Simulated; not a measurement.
KRuO4: a scan of SCF settings

We look at KRuO4: a thin unrelaxed slab with vacuum, with 12 atoms per cell.

```
CELL_PARAMETERS angstrom
5.62098 0.00000 0.00000
2.96104 7.19290 0.00000
0.00000 0.00000 13.95040
ATOMIC_POSITIONS crystal
Ru 0.07013 0.87786 0.14221
Ru 0.35008 0.28964 0.23375
K 0.64341 0.70263 0.32887
K 0.78032 0.45074 0.04953
O 0.38268 0.71430 0.16289
O 0.33585 0.08433 0.29987
O 0.86576 0.79048 0.07063
O 0.48945 0.24638 0.11818
O 0.03025 0.44723 0.21961
O 0.07551 0.07364 0.07705
O 0.54853 0.37316 0.30793
O 0.92642 0.90807 0.26222
```

Site labels below count the atoms in this order, from 1.

Theory: DFT, PBE, PAW, plane waves, scalar-relativistic.

```yaml
Plane-wave_cutoff: 420 eV
k-point_mesh: 4×3×1 (Γ-centred)
Occupations: Fermi–Dirac smearing, 0.05 eV
Spin: off
```

The starting density is a sum of atomic densities corrected by a trained network, so it is already close to self-consistency.

The run was started with:
```sh
dft run input.yaml --threads 2 --pin off --max-ram 5120MiB --backend cpu --events-out ev --progress --plain --runs-dir out
```

Machine: 2 threads of Intel(R) Xeon(R) Processor @ 2.50GHz (Skylake/Cascade Lake), on a shared host.

Each row changes the named settings. The search for lower states is off throughout, and rows that name a mixer don't switch to direct minimisation unless they say so. “A, then B” is a new run with the settings A changed by B. Counts include iterations that the program adds to test a close or to solve more bands, and some failed runs stop two short of their limit.

| settings | iteration limit | outcome | wall time (s) | result against the default run |
| --- | --- | --- | --- | --- |
| default SCF settings | default | converged in 12 iterations | 21 | reference |
| Anderson, β 0.8, history 8, no preconditioner | 70 | converged in 18 iterations | 28 | the same free energy |
| dipole correction on | default | converged in 13 iterations | 21 | free energy unchanged, zero-width estimate unchanged, forces change by up to 0.016 eV/Å |
| Fermi–Dirac width 0.001 eV, no switch to direct minimisation | 70 | converged in 13 iterations | 21 | free energy shifted by +6.6 meV/atom, zero-width estimate shifted by +1.0 meV/atom, forces change by up to 0.045 eV/Å |
| Anderson, β 0.5, history 4, no preconditioner | 70 | converged in 22 iterations | 31 | the same free energy |
| fixed occupations | 70 | converged in 19 iterations | 34 | free energy shifted by +8.5 meV/atom, zero-width estimate shifted by +2.9 meV/atom, but the bands overlap, so whole fillings don't suit this cell, forces change by up to 0.072 eV/Å |
| linear mixing, β 0.7, Kerker | 70 | not converged after 70 iterations | 270 | cycles |
| linear mixing, β 0.7, Kerker, then preconditioner removed | 70 | cut off at the time limit after 31 iterations | 650 | diverges |
| linear mixing, β 0.7, Kerker, then mixing history raised to 8 | 70 | converged in 25 iterations | 34 | the same free energy, forces change by up to 0.001 eV/Å |
| linear mixing, β 0.7, Kerker, then a switch to direct minimisation allowed after 20 iterations, with a limit of 70 | 70 | converged in 30 iterations | 200 | the same free energy |
| linear mixing, β 0.7, Kerker, then β lowered to 0.175 | 70 | not converged after 70 iterations | 85 | cycles |
| k-point mesh 2x2x1 | 70 | converged in 13 iterations | 10 | free energy shifted by -1.5 meV/atom, forces change by up to 0.020 eV/Å |
| Fermi–Dirac smearing, width 0.15 eV | 70 | converged in 9 iterations | 15 | free energy shifted by -30.0 meV/atom, zero-width estimate shifted by -10.2 meV/atom, forces change by up to 0.055 eV/Å |
| Broyden, β 0.7, history 4, no preconditioner | 70 | not converged after 70 iterations | 92 | oscillates |
| Broyden, β 0.7, history 4, no preconditioner, then β lowered to 0.175 | 70 | converged in 16 iterations | 22 | the same free energy |
| Broyden, β 0.7, history 4, no preconditioner, then Kerker preconditioner added | 70 | converged in 36 iterations | 41 | the same free energy, forces change by up to 0.001 eV/Å |
| Broyden, β 0.7, history 4, no preconditioner, then mixing history raised to 8 | 70 | converged in 17 iterations | 21 | the same free energy |
| Broyden, β 0.7, history 4, no preconditioner, then a switch to direct minimisation allowed after 20 iterations, with a limit of 70 | 70 | converged in 25 iterations | 54 | the same free energy |

With the default settings (MSR1 mixing, preconditioner LDOS) the run converges, without spin polarisation. At the default threshold and band count the same state takes 12 iterations at best (“default SCF settings”) and 36 at worst (“Broyden, β 0.7, history 4, no preconditioner, then Kerker preconditioner added”). 4 of 18 runs gave no result.
